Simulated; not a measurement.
## Two states of TiO

```
CELL_PARAMETERS angstrom
4.52975 2.26488 2.26488
2.26488 4.52975 2.26488
2.26488 2.26488 4.52975
ATOMIC_POSITIONS crystal
Ti 0.00000 0.00000 0.00000
Ti 0.50000 0.50000 0.50000
O 0.25000 0.25000 0.25000
O 0.75000 0.75000 0.75000
```

The numbers come from plane-wave PAW DFT: r2SCAN, with U_eff = 3.98 eV on Ti d (all-electron-ortho-atomic projectors), 500 eV, 7×7×7 Γ-centred k points, gaussian occupations (width 0.0528 eV). Nothing was relaxed.

State A: Ti1 up, Ti2 down (collinear spin). State B: Ti1 up, Ti2 up (collinear spin).

Task: Which state is lower, and how do they differ?

Result: State A is lower by 53.7 meV an atom at zero smearing.

```json
{"state": "A", "free energy (meV/atom)": "0.0", "largest moment in a small sphere (μB)": "1.44", "net moment (μB/cell)": "0.00", "gap on mesh (eV)": "1.96", "pressure (GPa)": "-1.6", "largest force (eV/Å)": "0.00"}
{"state": "B", "free energy (meV/atom)": "53.7", "largest moment in a small sphere (μB)": "1.47", "net moment (μB/cell)": "4.00", "gap on mesh (eV)": "1.39", "pressure (GPa)": "1.2", "largest force (eV/Å)": "0.00"}
```

Origin: a known structure type with other elements, at an estimated volume, so it need not be a known compound. Caveats: an odd or shifted mesh can miss the band edges, so this level's true gap may be smaller.

Timing: of two timed runs behind this (inputs of 4 atoms), the shorter needed 1.7 min of wall time and the longer 1.8 min, on one thread (processor not recorded). The program was a development build.
